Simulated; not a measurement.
Structure: a free-standing buckled honeycomb monolayer of P, at its r2SCAN minimum. The sheet's in-plane cell has a = 3.273 Å, b = 3.273 Å (γ = 120.0°), and its outermost atoms lie 1.22 Å apart along the normal. Around P lie 3 P at 2.25 Å.

```
CELL_PARAMETERS angstrom
3.27281 0.00000 0.00000
-1.63641 2.83434 0.00000
0.00000 0.00000 26.15188
ATOMIC_POSITIONS crystal
P 0.33333 0.66667 0.32411
P 0.66667 0.33333 0.37090
```
Periodic in the plane only; c spans the vacuum.

4 runs of the program on this cell differ in the functional (and in the settings that go with it). Levels are in eV from each run's valence top; v1 is the last filled band, c1 the first empty one.

Run A, mean stress -0.4 N/m (compression positive):
```tsv
point	v5	v3	v1	c1	c2	c3
Γ	-15.74	-0.43	-0.21	4.78	4.86	4.86
M	-12.27	-3.46	-1.45	2.73	4.42	6.52
K	-10.75	-5.94	-1.92	2.98	6.65	6.65
```

Run B, mean stress -0.4 N/m (compression positive):
```tsv
point	v5	v3	v1	c1	c2	c3
Γ	-15.80	-0.46	-0.18	5.50	5.60	5.60
M	-12.33	-3.49	-1.47	3.45	5.16	7.28
K	-10.81	-5.99	-1.94	3.70	7.40	7.40
```

Run C, mean stress +1.8 N/m (compression positive):
```tsv
point	v5	v3	v1	c1	c2	c3
Γ	-19.88	-0.65	0.00	9.43	9.51	10.33
M	-15.49	-4.25	-1.57	8.85	10.21	13.08
K	-13.54	-6.95	-2.32	8.90	12.93	12.93
```

Run D, mean stress -1.6 N/m (compression positive):
```tsv
point	v5	v3	v1	c1	c2	c3
Γ	-14.27	-0.44	-0.27	3.56	3.79	3.79
M	-11.13	-3.16	-1.39	1.79	3.48	5.31
K	-9.76	-5.54	-1.75	2.07	5.48	5.48
```

Q: Match the runs to LDA, HSE06, PBE0, Hartree-Fock.

A: A is HSE06, B is PBE0, C is Hartree-Fock, D is LDA. In order of the gap: LDA 1.74, HSE06 2.67, PBE0 3.38, Hartree-Fock 8.63 eV.

Spin-unpolarised throughout. Whether this structure exists isn't addressed.

The program warns that its thresholds are loose for a hybrid's stress.

The meshes of the hybrids are coarse, so their gaps aren't converged to the digits shown.

Timing: 7 timed runs behind this (inputs of 2 atoms) needed 1.5 to 17 s of wall time each (median 9.3 s), on 2 threads of AMD EPYC 7R13 (Zen 3), plus one NVIDIA H100 GPU for 5 of the runs. For example: LDA single point, 1.5 s on 2 threads; PBE relaxation, 4 s on one NVIDIA H100 GPU, with 2 threads; r2SCAN relaxation, 9.3 s on one NVIDIA H100 GPU, with 2 threads; PBE0 single point, 10 s on one NVIDIA H100 GPU, with 2 threads. Each time covers all that its run computed. The hosts were shared, and the program was a development build.
